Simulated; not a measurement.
A plane-wave run on LaNiO3

The input, for the program (plane waves, PAW):

```yaml
crystal:
  lattice:
    - [3.84703002, 0.0, 0.0]
    - [0.0, 3.84703002, 0.0]
    - [0.0, 0.0, 3.84703002]
  atoms:
    - { symbol: Ni, position: [0.0, 0.0, 0.0], spin: 3.0 }
    - { symbol: O, position: [0.5, 0.0, 0.0] }
    - { symbol: O, position: [0.0, 0.5, 0.0] }
    - { symbol: O, position: [0.0, 0.0, 0.5] }
    - { symbol: La, position: [0.5, 0.5, 0.5] }
kpoints:
  mp_grid: { grid: [6, 6, 6], shift: [0, 0, 0] }
  band_path:
    path:
      - [0.0, 0.0, 0.0]
      - [0.0, 0.5, 0.0]
      - [0.5, 0.5, 0.0]
      - [0.0, 0.0, 0.0]
      - [0.5, 0.5, 0.5]
      - [0.0, 0.5, 0.0]
      - [0.5, 0.5, 0.5]
      - [0.5, 0.5, 0.0]
    npoints: 8
magnetization:
  spin_polarized: true
scf:
  occupations: { method: fermi_dirac, width: 0.0814 }
  lower_state_search: "off"
  max_iter: 200
hamiltonian:
  pseudopotentials: { kind: paw }
  xc: r2scan
  hubbard:
    projectors: all-electron-ortho-atomic
    sites: [{ species: Ni, l: d, u_eff: 3.24 }]
basis:
  ecutwfc: 500
  fft_grid_basis: typed
output:
  forces: true
  stress: true
  eigenvalues: true
  bader: true
  populations: true
  elf: true
  write_potential: true
  volumetric_format: npy
  dos:
    e_range: [-12, 8]
    de: 0.05
    projected: { site_lists: { La: [La], Ni: [Ni], O: [O] } }
checkpoint:
  read: saved_state
```

The run starts from an earlier solution of this cell. Magnetic state (reached from a saved solution, and it need not be the lowest): Ni1 up.

Excerpt of what it printed:

```
Ni: projections on atomic orbitals take those of the free atom [Ne] 3s2 3p6 3d8 4s2, of charge +0.00 (hamiltonian.pseudopotentials.projection_atoms); the dataset's partial waves leave at most 1.6e-6 of an orbital's norm unspanned inside its sphere
O: projections on atomic orbitals take those of the free atom [He] 2s2 2p4, of charge +0.00 (hamiltonian.pseudopotentials.projection_atoms); the dataset's partial waves leave at most 1.9e-8 of an orbital's norm unspanned inside its sphere
La: projections on atomic orbitals take those of the free atom [Kr 4d10] 4f0 5s2 5p6 5d1 6s2, of charge +0.00 (hamiltonian.pseudopotentials.projection_atoms); the dataset's partial waves leave at most 1.9e-5 of an orbital's norm unspanned inside its sphere
Pseudopotentials: kind: paw
Pseudopotential: Ni, paw, valence charge 18, recommended cutoff 500 eV (meta_gga), Ni.paw
Pseudopotential: O, paw, valence charge 6, recommended cutoff 500 eV (meta_gga), O.paw
Pseudopotential: La, paw, valence charge 11, recommended cutoff 500 eV (meta_gga), La.paw
Functional definition: r2SCAN
  exchange = r2scan_x(k0 = k0, k1 = k1, a1 = a1)
  correlation = r2scan_c
Crystal: 5 atoms, lattice volume = 56.935 Å³
Basis set: ecut = 500 eV, 1419 PW (Γ), exchange–correlation on 120×120×120 points (64 copies of the dense FFT grid, shifted against one another)
Bands: 30, of which v1, the nominal top of the filled ones, is band 24 counted from 1 (23 counted from 0)
Symmetry: 48 space group operations
Space group: Pm-3m (ITA 221), of the structure as read, at distance tolerance 3.8e-5 Å
Magnetic group: BNS 221.92 (UNI 1594), of the structure as read, at distance tolerance 3.8e-5 Å
k-points: 20 of 216
Initial density: read from a saved state, or passed on in memory by an earlier SCF of this step, an earlier step, the calling program or the single point that the run made first
Starting moments: Σ|m| = 3 μB on 1 of 5 sites; this step starts from the density that it was given
Functional: x = r2scan, c = r2scan; τ floored in thin density (d = 2e-4 eV/Å³)
SCF iter   1: F=-13819.0863 eV  Δρ=2.82e-2  dr2=4.06e-2  dr2_τ=3.44e-3  dr2_m=8.09e-2  M=1.000 μB ∫|m|=1.660 μB
SCF iter   2: F=-13819.1054 eV  Δρ=2.01e-2  dr2=2.06e-2  dr2_τ=1.94e-2  dr2_m=4.04e-2  M=1.000 μB ∫|m|=1.659 μB  defer=1  κ⁻¹=1.0e0(r=1)
SCF iter   3: F=-13819.1135 eV  Δρ=6.75e-3  dr2=1.89e-4  dr2_τ=2.73e-3  dr2_m=2.22e-2  M=1.000 μB ∫|m|=1.662 μB  defer=2  κ⁻¹=6.6e-3(r=2)
SCF iter   4: F=-13819.1179 eV  Δρ=4.12e-4  dr2=1.46e-4  dr2_τ=1.63e-5  dr2_m=1.50e-5  M=1.000 μB ∫|m|=1.660 μB  defer=2  κ⁻¹=6.0e-3(r=3)
SCF iter   5: F=-13819.1179 eV  Δρ=2.95e-4  dr2=8.09e-5  dr2_τ=4.80e-6  dr2_m=3.50e-7  M=1.000 μB ∫|m|=1.659 μB  defer=2
SCF iter   6: F=-13819.1179 eV  Δρ=2.04e-4  dr2=2.84e-5  dr2_τ=2.54e-6  dr2_m=4.13e-8  M=1.000 μB ∫|m|=1.659 μB  defer=4  κ⁻¹=1.0e0(r=1)
SCF iter   7: F=-13819.1180 eV  Δρ=9.82e-5  dr2=5.10e-6  dr2_τ=5.09e-7  dr2_m=1.52e-8  M=1.000 μB ∫|m|=1.659 μB  defer=4  κ⁻¹=2.5e-2(r=2)
SCF iter   8: F=-13819.1180 eV  Δρ=2.82e-5  dr2=6.17e-7  dr2_τ=3.37e-8  dr2_m=1.65e-8  M=1.000 μB ∫|m|=1.658 μB  defer=4  κ⁻¹=1.0e-2(r=3)
SCF iter   9: F=-13819.1180 eV  Δρ=1.05e-5  dr2=8.09e-8  dr2_τ=6.33e-9  dr2_m=1.10e-9  M=1.000 μB ∫|m|=1.658 μB
Magnetization: 1.0000 μB (24.0000 up, 23.0000 down)
Absolute magnetization: 1.6576 μB (∫|ρ↑−ρ↓|, with the PAW one-centre terms)
Spin contamination: 0.2083 ħ² per cell (⟨S²⟩ above its minimum at these occupations)
Per-site moments (μB) at R_I (Å): [(1.2502, 0.7934), (-0.1009, 0.7934), (-0.1009, 0.7934), (-0.1009, 0.7934), (0.0053, 1.1221)]
Free energy (F): -13819.1180 eV
Harris-Foulkes:  -13819.1180 eV  (|F-HF|=2.25e-7)
Internal energy: -13819.1066 eV  (E = F + TS)
E sigma→0 (E₀):  -13819.1123 eV
Entropy (-TS):   -0.0114 eV (-2.281 meV/atom)
Fermi energy:    12.5236 eV
--- Stress (GPa, compression-positive) ---
       -1.5421       0.0000       0.0000
        0.0000      -1.5421       0.0000
        0.0000       0.0000      -1.5421
  P = ⅓ Tr σ = -1.5421 GPa (-15.421 kbar)
--- Löwdin populations: 5 sites ---
  site symbol       q [e]    m [muB]
     0     Ni     16.6148     1.2817
     1      O      6.7493    -0.1054
     2      O      6.7493    -0.1054
     3      O      6.7493    -0.1054
     4     La      9.9831     0.0223
  spilling = 0.0033 (of n_electrons = 47.0000)
--- Bader charges: 5 sites ---
  site symbol  charge [e]  shift [e]    m [muB]
     0     Ni      1.4627     0.0127     1.3022
     1      O     -1.2142     0.0042    -0.1041
     2      O     -1.2142     0.0042    -0.1041
     3      O     -1.2142     0.0042    -0.1041
     4     La      2.1799     0.0000     0.0102
```

Origin: a known structure type with other elements, at an estimated volume, so it need not be a known compound.

The run behind this (5 atoms in its input) took 57 s of wall time on one thread (processor not recorded). The program was a development build.
